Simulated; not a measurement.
# CoN, rocksalt type: from the start to rest

Wanted: the geometry at rest of CoN, rocksalt type (a borrowed structure type, volume estimated), relaxing cell and atoms, and its electronic structure there.

Program: an electronic-structure code. Level of theory: DFT, PBE, with U_eff = 5.22 eV on Co d, collinear spin, plane waves, PAW. These are calculated values, not measurements.

## (1) The system as given

Symmetry: Fm-3m, No. 225, cubic system. Conventional cell: a = 4.052 Å, b = 4.052 Å, c = 4.052 Å, α = 90.00°, β = 90.00°, γ = 90.00°. Co (site symmetry m-3m) is surrounded by 6 N at 2.03 Å. Around N (site symmetry m-3m) lie 6 Co at 2.03 Å.

As a file:

```
Co N
1.0
     2.02613    2.02613    0.00000
    -2.02613    2.02613    0.00000
     0.00000    0.00000    4.05226
Co N
2 2
Direct
  0.00000 0.00000 0.00000
  0.50000 0.50000 0.50000
  0.00000 0.00000 0.50000
  0.50000 0.50000 0.00000
```

It starts from an earlier solution of the starting cell (checkpoint.read).

## (2) Relaxing

File input.yaml:

```yaml
crystal:
  lattice:
    - [2.02612794, 2.02612794, 0.0]
    - [-2.02612794, 2.02612794, 0.0]
    - [0.0, 0.0, 4.05225589]
  atoms:
    - { symbol: Co, position: [0.0, 0.0, 0.0], spin: 4.0 }
    - { symbol: Co, position: [0.5, 0.5, 0.5], spin: -4.0 }
    - { symbol: "N", position: [0.0, 0.0, 0.5] }
    - { symbol: "N", position: [0.5, 0.5, 0.0] }
  symmetry: { detect: false, time_reversal: true }
kpoints:
  mp_grid: { grid: [7, 7, 5], shift: [0, 0, 0] }
magnetization:
  spin_polarized: true
scf:
  occupations: { method: fermi_dirac }
  lower_state_search: "off"
hamiltonian:
  pseudopotentials: { kind: paw }
  xc: pbe
  hubbard:
    projectors: all-electron-ortho-atomic
    sites: [{ species: Co, l: d, u_eff: 5.22 }]
basis:
  ecutwfc: 420
  fft_grid_basis: typed
relax:
  max_steps: 60
  cell: { p_target: 0.0 }
  f_tol: 0.03
output:
  forces: true
  stress: true
  eigenvalues: true
  bader: true
  populations: true
  elf: true
  write_potential: true
  volumetric_format: npy
  dos:
    e_range: [-12, 8]
    de: 0.05
    projected: { site_lists: { Co: [Co], "N": ["N"] } }
  write_density: true
checkpoint:
  read: saved_state
```

The run is started by

```
$ dft run input.yaml --threads 2 --pin off --max-ram 4096MiB --backend cpu --events-out ev --progress --plain --runs-dir out
```

The log of the run, shortened:

```text
Warning: checkpoint.read: basis.xc_grid differs: saved 1, current 2 (points along each axis for each point of the dense box; where the key is left out runs that use forces, runs that use the stress, dielectric runs by a finite field, finite-displacement phonons, runs of [...]
Warning: RAYON_NUM_THREADS=2 ignored (pool sized by the plan → 2); use --threads N
Co: projections on atomic orbitals take those of the free atom [Ne] 3s2 3p6 3d7 4s2, of charge +0.00 (hamiltonian.pseudopotentials.projection_atoms); the dataset's partial waves leave at most 1.4e-6 of an orbital's norm unspanned inside its sphere
N: projections on atomic orbitals take those of the free atom [He] 2s2 2p3, of charge +0.00 (hamiltonian.pseudopotentials.projection_atoms); the dataset's partial waves leave at most 9.3e-9 of an orbital's norm unspanned inside its sphere
the start keeps a symmetry that the run doesn't impose, so 4 atoms are moved at random by 1.00e-2 Å, to let the relaxation leave a saddle point. relax.escape_saddle: false keeps them in place
[...]
Pseudopotentials: kind: paw
Pseudopotential: Co, paw, valence charge 17, recommended cutoff 420 eV (normal), Co.paw
Pseudopotential: N, paw, valence charge 5, recommended cutoff 420 eV (normal), N.paw
Functional definition: PBE
[...]
Crystal: 4 atoms, lattice volume = 33.271 Å³
Basis set: ecut = 420 eV, 657 PW (Γ), exchange–correlation on 40×40×60 points (8 copies of the dense FFT grid, shifted against one another)
Bands: 32, of which v1, the nominal top of the filled ones, is band 22 counted from 1 (21 counted from 0)
Symmetry: 1 space group operations
k-points: 123 of 245 (time reversal used)
[...]
Starting moments: Σ|m| = 8 μB on 2 of 4 sites; this step starts from the density that it was given
[...]
SCF iter   1: F=—  HF=-11012.008495 eV  |F-HF|=—  |Δ(HF+E_count)|=         —  Δρ=2.62e-2 (↑2.62e-2 ↓2.62e-2)  dr2=3.26e-2  dr2_m=9.18e-2  M=-0.000 μB ∫|m|=4.896 μB  β_m=1.00  ethr=7.41e-5  ⟨swp⟩=1.8  Hψ=39072  notcnv=0
[...]
spin=Collinear: Kerker preconditioning applied to the charge; magnetization (m = ρ↑ − ρ↓) channel mixes plain (no charge-response kernel on spin).
[...]
spin-set hold released at iteration 5 (site moments contracting): the magnetisation degrees of freedom join the quasi-Newton model from the next iteration; the mixer history was flushed
[...]
spin=Collinear: Kerker preconditioning applied to the charge; magnetization (m = ρ↑ − ρ↓) channel mixes plain (no charge-response kernel on spin).
[...]
relax step   1: F+E_penalty+E_count = -11012.68086921 eV  Δ(F+E_penalty+E_count) = +0.000e0 eV  max|allowed force component| = 2.074e-1 eV/Å  Δτ_max = 0.0000 Å  P = +28.843 GPa  Ω = 33.271 Å³  (7 SCF iters, dr2 threshold 1.00e-7 eV, accepted)
[...]
relax step   2: F+E_penalty+E_count = -11012.91161418 eV  Δ(F+E_penalty+E_count) = -2.307e-1 eV  max|allowed force component| = 1.426e-1 eV/Å  Δτ_max = 0.0040 Å  P = +14.726 GPa  Ω = 35.038 Å³  energy of the carried Pulay correction = -7.480e-3 eV  (13 SCF iters, dr2 threshold 4.00e-7 eV, accepted)
[...]
```

## (3) The log goes on

The log, continued:

```text
SCF iter   1: F=—  HF=-11013.002636 eV  |F-HF|=—  |Δ(HF+E_count)|=         —  Δρ=1.10e-2 (↑1.09e-2 ↓1.10e-2)  dr2=4.67e-2  dr2_m=2.68e-2  M=-0.000 μB ∫|m|=5.174 μB  β_m=0.30  ethr=1.03e-4  ⟨swp⟩=1.1  Hψ=36457  notcnv=0
preconditioner: auto → Kerker (q_TF=auto, 2.807 Å⁻¹)  [metal: Δε(μ)=0.038 eV  Ē_g=13.456 eV  σ=0.100 eV  W_gap=0.09  n_scr=14 (ndim 8)  ℏωp=32.3 eV  f_vac=0.000  D(μ)=1.44/eV (n_scr^D=14)]
spin=Collinear: Kerker preconditioning applied to the charge; magnetization (m = ρ↑ − ρ↓) channel mixes plain (no charge-response kernel on spin).
SCF iter   2: F=—  HF=-11013.001077 eV  |F-HF|=—  |Δ(HF+E_count)|=   1.56e-3  Δρ=7.35e-3 (↑7.26e-3 ↓7.35e-3)  dr2=5.78e-3  dr2_m=1.61e-2  M=-0.000 μB ∫|m|=5.196 μB  β_m=0.48  ethr=1.03e-4  ⟨swp⟩=2.0  Hψ=8620  notcnv=0
SCF iter   3: F=—  HF=-11013.006465 eV  |F-HF|=—  |Δ(HF+E_count)|=   5.39e-3  Δρ=3.67e-3 (↑3.64e-3 ↓3.67e-3)  dr2=1.35e-3  dr2_m=3.90e-3  M=-0.000 μB ∫|m|=5.222 μB  β_m=0.58  ethr=1.31e-5  ⟨swp⟩=2.0  Hψ=11808  notcnv=0
SCF iter   4: F=—  HF=-11013.008591 eV  |F-HF|=—  |Δ(HF+E_count)|=   2.13e-3  Δρ=1.24e-3 (↑1.23e-3 ↓1.24e-3)  dr2=1.15e-3  dr2_m=1.98e-4  M=-0.000 μB ∫|m|=5.249 μB  β_m=0.67  ethr=3.08e-6  ⟨swp⟩=2.0  Hψ=12921  notcnv=0
SCF iter   5: F=—  HF=-11013.008606 eV  |F-HF|=—  |Δ(HF+E_count)|=   1.57e-5  Δρ=2.97e-4 (↑2.97e-4 ↓2.91e-4)  dr2=2.75e-5  dr2_m=1.87e-5  M=-0.000 μB ∫|m|=5.256 μB  β_m=0.84  ethr=2.62e-6  ⟨swp⟩=2.0  Hψ=9776  notcnv=0
SCF iter   6: F=—  HF=-11013.008640 eV  |F-HF|=—  |Δ(HF+E_count)|=   3.32e-5  Δρ=2.15e-4 (↑2.15e-4 ↓2.15e-4)  dr2=3.55e-5  dr2_m=1.61e-6  M=-0.000 μB ∫|m|=5.258 μB  β_m=0.92  ethr=6.26e-8  ⟨swp⟩=2.0  Hψ=13310  notcnv=0
SCF iter   7: F=—  HF=-11013.008644 eV  |F-HF|=—  |Δ(HF+E_count)|=   4.73e-6  Δρ=1.22e-4 (↑1.16e-4 ↓1.22e-4)  dr2=9.34e-6  dr2_m=6.57e-7  M=0.000 μB ∫|m|=5.259 μB  β_m=0.91  ethr=6.26e-8  ⟨swp⟩=2.0  Hψ=13055  notcnv=0
SCF iter   8: F=—  HF=-11013.008646 eV  |F-HF|=—  |Δ(HF+E_count)|=   1.60e-6  Δρ=8.50e-5 (↑8.50e-5 ↓8.00e-5)  dr2=4.41e-6  dr2_m=3.90e-7  M=-0.000 μB ∫|m|=5.259 μB  β_m=0.96  ethr=2.12e-8  ⟨swp⟩=2.1  Hψ=11998  notcnv=0
SCF iter   9: F=—  HF=-11013.008650 eV  |F-HF|=—  |Δ(HF+E_count)|=   4.16e-6  Δρ=4.37e-5 (↑4.37e-5 ↓4.35e-5)  dr2=7.69e-7  dr2_m=2.53e-7  M=-0.000 μB ∫|m|=5.259 μB  β_m=0.98  ethr=1.00e-8  ⟨swp⟩=2.4  Hψ=12646  notcnv=0
SCF iter  10: F=—  HF=-11013.008654 eV  |F-HF|=—  |Δ(HF+E_count)|=   3.76e-6  Δρ=3.95e-5 (↑3.95e-5 ↓3.90e-5)  dr2=1.06e-6  dr2_m=1.45e-7  M=-0.000 μB ∫|m|=5.259 μB  β_m=0.99  ethr=9.09e-10  ⟨swp⟩=8.9  Hψ=51298  notcnv=0
SCF iter  11: F=—  HF=-11013.008657 eV  |F-HF|=—  |Δ(HF+E_count)|=   3.63e-6  Δρ=3.68e-5 (↑3.68e-5 ↓3.24e-5)  dr2=1.05e-6  dr2_m=1.22e-7  M=-0.000 μB ∫|m|=5.259 μB  β_m=0.99  ethr=1.75e-9  ⟨swp⟩=2.0  Hψ=13313  notcnv=0
SCF iter  12: F=—  HF=-11013.008662 eV  |F-HF|=—  |Δ(HF+E_count)|=   4.51e-6  Δρ=3.89e-5 (↑3.81e-5 ↓3.89e-5)  dr2=1.22e-6  dr2_m=8.25e-8  M=-0.000 μB ∫|m|=5.260 μB  β_m=0.29  ethr=1.75e-9  ⟨swp⟩=2.0  Hψ=13315  notcnv=0
SCF iter  13: F=-11013.008664 eV  HF=-11013.008664 eV  |F-HF|=2.45e-7  |Δ(HF+E_count)|=   1.82e-6  Δρ=1.73e-5 (↑1.72e-5 ↓1.73e-5)  dr2=8.17e-8  dr2_m=4.04e-8  M=-0.000 μB ∫|m|=5.260 μB  ethr=9.09e-10  ⟨swp⟩=6.0  Hψ=48857  notcnv=0
SCF 4 converged in 13 iterations: F = -11013.008664 eV  dr2 = 8.17e-8
relax step   3: F+E_penalty+E_count = -11013.00866407 eV  Δ(F+E_penalty+E_count) = -9.705e-2 eV  max|allowed force component| = 5.927e-2 eV/Å  Δτ_max = 0.0063 Å  P = +2.104 GPa  Ω = 37.093 Å³  energy of the carried Pulay correction = -1.571e-2 eV  (13 SCF iters, dr2 threshold 4.00e-7 eV, accepted)
[... from here on, the SCF cycles and remarks between the steps are left out ...]
relax step   4: F+E_penalty+E_count = -11013.00991483 eV  Δ(F+E_penalty+E_count) = -1.251e-3 eV  max|allowed force component| = 1.236e-3 eV/Å  Δτ_max = 0.0041 Å  P = -0.130 GPa  Ω = 37.520 Å³  energy of the carried Pulay correction = -1.735e-2 eV  (9 SCF iters, dr2 threshold 4.00e-7 eV, accepted)
relax step   5: F+E_penalty+E_count = -11013.01005611 eV  Δ(F+E_penalty+E_count) = -1.413e-4 eV  max|allowed force component| = 2.479e-3 eV/Å  Δτ_max = 0.0001 Å  P = -0.011 GPa  Ω = 37.497 Å³  energy of the carried Pulay correction = -1.727e-2 eV  (4 SCF iters, dr2 threshold 3.03e-7 eV, accepted)
relax step   6: F+E_penalty+E_count = -11013.01007779 eV  Δ(F+E_penalty+E_count) = -2.168e-5 eV  max|allowed force component| = 1.656e-4 eV/Å  Δτ_max = 0.0002 Å  P = -0.000 GPa  Ω = 37.495 Å³  energy of the carried Pulay correction = -1.726e-2 eV  (6 SCF iters, dr2 threshold 3.68e-8 eV, accepted)
relax step   7: F+E_penalty+E_count = -11013.04100763 eV  Δ(F+E_penalty+E_count) = -3.093e-2 eV  max|allowed force component| = 1.795e-4 eV/Å  Δτ_max = 0.0000 Å  P = +1.248 GPa  Ω = 37.495 Å³  stress off target by 1.36e0 GPa  SCF on the basis re-selected at this cell (its energy is not comparable with the rows above)  (17 SCF iters)
relax step   8: F+E_penalty+E_count = -11013.04107804 eV  Δ(F+E_penalty+E_count) = -7.041e-5 eV  max|allowed force component| = 1.332e-3 eV/Å  Δτ_max = 0.0001 Å  P = +0.082 GPa  Ω = 37.750 Å³  energy of the carried Pulay correction = -9.960e-4 eV  (6 SCF iters, dr2 threshold 4.00e-7 eV, accepted)
relax step   9: F+E_penalty+E_count = -11013.04101327 eV  Δ(F+E_penalty+E_count) = +6.477e-5 eV  max|allowed force component| = 9.301e-5 eV/Å  Δτ_max = 0.0001 Å  P = +0.003 GPa  Ω = 37.768 Å³  energy of the carried Pulay correction = -1.067e-3 eV  (5 SCF iters, dr2 threshold 3.50e-8 eV, accepted)
relax step  10: F+E_penalty+E_count = -11013.04202230 eV  Δ(F+E_penalty+E_count) = -1.009e-3 eV  max|allowed force component| = 1.083e-4 eV/Å  Δτ_max = 0.0000 Å  P = +0.009 GPa  Ω = 37.768 Å³  stress off target by 1.38e-2 GPa  SCF on the basis re-selected at this cell (its energy is not comparable with the rows above)  (12 SCF iters)
basis re-selected at this cell: Δ(F+E_penalty+E_count) = -1.009e-3 eV, ΔP = +0.006 GPa vs the last step (what re-selecting the basis moved, of the pressure what is left beyond the Pulay correction that the steps carried, after the strain that the cell walked since its last selection, with what the two solves' SCF thresholds leave and, on support functions, any second-order correction that the steps lacked; it is no measure of the basis error at this ecutwfc). The dense FFT grid was sized anew with the basis: this SCF ran on 24×20×30 points, the steps before it on 20×20×30, so part of this shift can come from that change (see relax.cell in the input reference). This SCF's stress stands 1.38e-2 GPa from its target on what of the cell is left free (relax.cell.stress_tol is 5.00e-2 GPa) and its largest allowed force component is 1.08e-4 eV/Å (relax.f_tol is 3.00e-2 eV/Å): within both
WARN: the relaxation ended near the 16 symmetry operations of its rattled start. A stable structure does so, and so can a saddle point along a move or strain that wasn't checked. `relax.random_displacement` or `relax.escape_saddle: true` tries the moves, and a distorted `crystal.lattice` a strain
SCF converged after 12 iterations
Magnetization: -0.0000 μB (22.0000 up, 22.0000 down)
Absolute magnetization: 5.3234 μB (∫|ρ↑−ρ↓|, with the PAW one-centre terms)
Spin contamination: 2.5789 ħ² per cell (⟨S²⟩ above its minimum at these occupations)
Per-site moments (μB) at R_I (Å): [(2.2672052209061295, 0.8709633411870754), (-2.2672041678809602, 0.870962032469047), (0.10537491347516752, 0.870962032469047), (-0.10537510255679357, 0.8709633411870754)]
Free energy (F): -11013.042022 eV
Harris-Foulkes:  -11013.042022 eV  (|F-HF|=7.28e-12)
Internal energy: -11012.993030 eV  (E = F + TS)
E sigma→0 (E₀):  -11013.017526 eV
Entropy (-TS):   -0.048993 eV (-12.248 meV/atom)
Fermi energy:    13.957628 eV
--- Per-component energies (eV) ---
  E_band       = -626.354625
  E_kinetic    = 1144.797232
  E_local      = -6656.064803  (includes V_loc(G=0)·N_el)
  E_nonlocal   = 1010.093770
  E_hartree    = 2735.125998
  E_xc         = -431.576751
  E_vxc        = -554.264765  (∫ρ·V_xc dr)
  E_hubbard    = 3.095887  (on-site DFT+U / exact-exchange correction)
  E_vhub       = -31.759819  (the Hubbard potential's part of the band-sum identity)
  E_paw        = -3283.356679  (= ΣΔE_a)
  E_vpaw       = -1009.408793  (= ΣTr[D̂ρ^β])
  E_aug_tail   = 0.000314  (compensation charges beyond the density's cutoff)
  E_ewald      = -5535.107997
  E_smearing   = -0.048993  (= −TS)
  E_closure    = 0.000000  (closes the sum)
  Σ components = -11013.042022   (vs F -11013.042022, Δ=0.00e0)
--- Forces (eV/Å), atoms counted from 1 ---
  atom   1  Co     0.00002144    -0.00001002     0.00010757
  atom   2  Co     0.00005274    -0.00001448    -0.00006556
  atom   3  N     -0.00003406     0.00003414     0.00003982
  atom   4  N     -0.00004003    -0.00000978    -0.00008481
  max |Σ_I F_I| component: 2.98e-6 eV/Å
--- Stress (GPa, compression-positive) ---
        0.007832       0.002221       0.002442
        0.002220       0.007397       0.002568
        0.002451       0.002575       0.010596
  P = ⅓ Tr σ = 0.0086 GPa (0.086 kbar)
--- Band table (eV; the first three rows and the last of 246) ---
  k-point 0 ↑: bands = ["-82.8842", "-80.0151", "-46.6852", "-45.9218", "-45.7731", "-43.5259", "-43.2437", "-43.1912", "-2.0627", "0.1781", "7.3482", "8.5182", "8.8223", "8.8430", "9.1154", "9.5911", "10.1514", "10.8953", "11.8662", "11.9300", "13.6966", "13.7516", "13.7551", "15.6437", "15.8436", "16.3263", "19.3525", "21.1977", "26.1197", "27.1465", "31.0684", "32.1774"]
[... 3 lines left out ...]
Occupation matrices written to <dir>
--- Relaxed structure (8 steps of the walk, 8 accepted, 2 SCFs on fresh bases) ---
  F+E_penalty+E_count = -11013.04202230 eV   max|allowed force component| = 1.083e-4 eV/Å   (the final SCF, on the basis selected at the relaxed cell)
  cell:  # Å, volume = 37.7681 Å³
    - [2.1167873676941604, 2.1167919944777225, 0.0074612380795204426]
    - [-2.106052831969379, 2.1060574587529413, -1.7329859385330215e-6]
    - [0.007462971083875806, 0.007459505111990186, 4.2359437667226825]
  atoms:
    - { symbol: Co, position: [0.0008407269153987808, 0.000880840621814146, 0.0008152180056135199] }
    - { symbol: Co, position: [0.5008392957088366, 0.5008814233284689, 0.5008184269354939] }
    - { symbol: N, position: [0.0008402869886904964, 0.0008790221099953798, 0.5008158942444061] }
    - { symbol: N, position: [0.5008414862044789, 0.5008797614664452, 0.0008191627902825596] }
--- Löwdin populations: 4 sites ---
  site symbol       q [e]    m [muB]
     0     Co     15.8399     2.3742
     1     Co     15.8399    -2.3742
     2      N      6.0507     0.1139
     3      N      6.0507    -0.1139
  spilling = 0.004971 (of n_electrons = 44.000000)
--- Bader charges: 4 sites ---
  site symbol  charge [e]  shift [e]    m [muB]
     0     Co      1.2369     0.0038     2.3758
     1     Co      1.2369     0.0038    -2.3758
     2      N     -1.2369     0.0038     0.1100
     3      N     -1.2369     0.0038    -0.1100
  estimated error of the sums over rays = 4.2e-4 e
```

It took 2 min on 2 threads of Intel Xeon 6975P-C (Granite Rapids), shared host; peak memory 0.7 GiB.

Step by step:

```tsv
step	energy from step 1 (eV/cell)	largest force component (eV/Å)	pressure (GPa)	volume (Å³)
1	0.0000	0.2074	28.84	33.27
2	-0.2307	0.1426	14.73	35.04
3	-0.3278	0.0593	2.10	37.09
4	-0.3290	0.0012	-0.13	37.52
5	-0.3292	0.0025	-0.01	37.50
6	-0.3292	0.0002	0.00	37.50
7	-0.3601	0.0002	1.25	37.50
8	-0.3602	0.0013	0.08	37.75
9	-0.3601	0.0001	0.00	37.77
10	-0.3612	0.0001	0.01	37.77
```

Step 1 is the start, which the program shook by about 0.01 Å to leave a possible saddle point. Steps 7, 10 repeat the geometry before on a plane-wave basis chosen anew for that cell, so the energy can jump there without any move; the table keeps such jumps.

| input's cell | before | after | change |
| --- | --- | --- | --- |
| a (Å) | 2.865 | 2.994 | +4.5 % |
| b (Å) | 2.865 | 2.978 | +3.9 % |
| c (Å) | 4.052 | 4.236 | +4.5 % |
| β (°) | 90.00 | 89.71 | -0.29° |
| volume (Å³/atom) | 8.32 | 9.44 | +13.5 % |

## (4) States by energy

States per cell by energy window, from dos.tsv and pdos.tsv (tetrahedra; eV from the Fermi level):

```tsv
from	to	total	up	down	Co d	N p
-8.0	-7.0	0.97	0.48	0.48	0.60	0.29
-7.0	-6.0	4.66	2.33	2.33	3.31	1.16
-6.0	-5.0	3.76	1.88	1.88	2.82	0.82
-5.0	-4.0	3.51	1.75	1.75	2.66	0.70
-4.0	-3.0	2.76	1.38	1.38	1.83	0.78
-3.0	-2.0	3.54	1.77	1.77	1.63	1.73
-2.0	-1.0	3.12	1.56	1.56	1.16	1.76
-1.0	0.0	1.65	0.82	0.82	0.33	1.22
0.0	1.0	1.34	0.67	0.67	0.27	1.01
1.0	2.0	0.74	0.37	0.37	0.18	0.54
2.0	3.0	3.37	1.68	1.68	2.99	0.26
3.0	4.0	1.82	0.91	0.91	1.34	0.36
4.0	5.0	0.77	0.39	0.39	0.50	0.25
```

## (5) Who holds the electrons, and the spin

Gathered by element (positive charge: electrons given up): Löwdin charges also hold the electrons that the projection spills.

```tsv
element	atoms	Bader charge (e)	Bader volume (Å³)	Löwdin charge (e)	Bader moment, size (μB)
Co	2	+1.24	8.5	+1.16	2.38
N	2	-1.24	10.4	-1.05	0.11
```

Löwdin charges rest on a small set of atomic orbitals that misses 0.5 % of the electrons, so they need not add up to the cell's charge and can differ from Bader's even in sign.

Occupation eigenvalues of the Hubbard shells:

```tsv
atom	shell	spin	eigenvalues
Co1	d	up	0.91 0.92 0.99 1.00 1.00
Co1	d	down	0.07 0.20 0.21 0.98 0.99
Co2	d	up	0.07 0.20 0.21 0.98 0.99
Co2	d	down	0.91 0.92 0.99 1.00 1.00
```

The main site moments: Co1 up, Co2 down.

## (6) Fields in real space

Maps in the plane spanned by a and b at height 0.501 along c (axes of the input's cell), one cell: a runs left to right (9 points from zero), b bottom to top (9 points), 90° apart. Inside the augmentation spheres the fields are the smooth ones.

Valence density. Ten steps from '0' (0.19 e/Å³) to '9' (33.90 e/Å³), finer at the low end (step k begins (100^(k/10) - 1)/99 of the way up):
```
442000024
321122112
101366310
002699620
002699620
101366310
321122112
442000024
543100134
```

Spin density. Values in e/Å³, 9 rows by 9 columns:
```
 0.33  0.22  0.08  0.01 -0.02 -0.02  0.01  0.08  0.22
 0.11  0.08  0.02 -0.08 -0.18 -0.19 -0.08  0.02  0.08
 0.03  0.01 -0.06 -0.46 -1.06 -1.07 -0.47 -0.07  0.01
 0.00 -0.01 -0.11 -0.85 -5.65 -5.73 -0.88 -0.11 -0.01
 0.00 -0.01 -0.11 -0.85 -5.55 -5.63 -0.87 -0.11 -0.01
 0.03  0.02 -0.06 -0.45 -1.03 -1.04 -0.46 -0.07  0.01
 0.12  0.09  0.02 -0.08 -0.18 -0.18 -0.08  0.02  0.08
 0.33  0.23  0.08  0.01 -0.02 -0.02  0.01  0.08  0.22
 0.08  0.29  0.10  0.03  0.00  0.00  0.03  0.10  0.28
```

Atoms within 0.2 Å of the plane, in fractions of a and b: Co at (0.50, 0.50), N at (0.00, 0.00).

Scans along the contacts give these minima of the density:

```tsv
contact	length (Å)	minimum at (fraction)	density (e/Å³)	ELF
Co2–N3	2.111	0.47	0.497	0.16
```

## (7) What came out

```
                                                 quantity                                                                      value
                                                    moves                                                                          7
                                            energy gained                                                              82.3 meV/atom
                                             largest move                                                                     0.00 Å
                     space group (0.01 Å), before / after                                                               Fm-3m / C2/m
                                                     cell  a = 2.994 Å, b = 2.978 Å, c = 4.236 Å, α = 90.00°, β = 89.71°, γ = 90.00°
                                                   volume                                                     9.44 Å³/atom (+13.5 %)
                                      pressure at the end                                                                   0.01 GPa
                                                character                                                                      metal
density of states, mean within 0.25 eV of the Fermi level                                                        1.7 per eV per cell
                                            Bader charges                                                        Co +1.24, N -1.24 e
                                               net moment                                                           0.00 μB per cell
                                           largest moment                                                2.38 μB on Co (Bader basin)
```

In words: The volume grew by 13.5 %, and the atoms end where they began within the cell; the energy fell by 82.3 meV per atom. Within 0.01 Å the space group went from Fm-3m to C2/m. Bands cross the Fermi level: a metal; within 0.25 eV of the Fermi level the density of states averages 1.7 per eV per cell, mostly N p (76 %) and Co d (19 %). Co loses most charge (+1.24 e on average) and N gains most (-1.24 e). The moments, up to 2.38 μB on Co, are compensated: the net moment is 0.00 μB per cell against 5.32 μB of absolute spin density.

Caveats: the program displaced the start to leave a saddle point; one start, so the state may not be the lowest; the k mesh is coarse for a cell without a gap.
